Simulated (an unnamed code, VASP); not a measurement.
Ti in VASP and in the unnamed code

```xyz
1
Lattice="-1.6404 1.6404 1.6404 1.6404 -1.6404 1.6404 1.6404 1.6404 -1.6404" Properties=species:S:1:pos:R:3 pbc="T T T"
Ti    0.0000    0.0000    0.0000
```

The cell was built by a generator and needn't be a form met in nature.

Alike in both runs: task relaxation of cell and atoms; functional BLYP; k mesh 13 × 13 × 13; occupations fermi-dirac, width 0.1 eV; no spin polarisation.

|  | VASP | unnamed code |
| --- | --- | --- |
| version | VASP 6.6.1 | unnamed code |
| potentials or method | VASP PAW PBE potentials, release 64 (Ti_sv) | plane waves (420 eV) with PAW, scalar-relativistic |
| plane-wave cutoff (eV) | 600 | 420 |
| valence electrons in the cell | 12 | 12 |

```tsv
	VASP	unnamed code	unnamed code less VASP
relaxed volume (Å³/atom)	17.72	17.70	-0.018
relaxed cell length with the largest relative difference (Å)	2.845	2.844	-0.0010
```

Caveats: the PAW data sets were made with another functional, which shifts forces and pressure a little (VASP).

Run times:

|  | VASP | unnamed code |
| --- | --- | --- |
| wall time | not given | 1.9 s |
| run on | 1 core | 2 threads |
| processor | AMD EPYC 7R43 (Zen 3) | Arm Neoverse V1 |
| launch command | `mpirun -np 1 vasp_std > vasp.out` | `dft run input.yaml --threads 2 --pin off --max-ram 5120MiB --backend cpu --events-out ev --progress --plain --runs-dir out` |

Each time is that of a single run on a host shared with other jobs, which can slow it. The unnamed code's time covers its whole relaxation, of 4 steps. The unnamed code was a development build. These times show the scale of the cost.
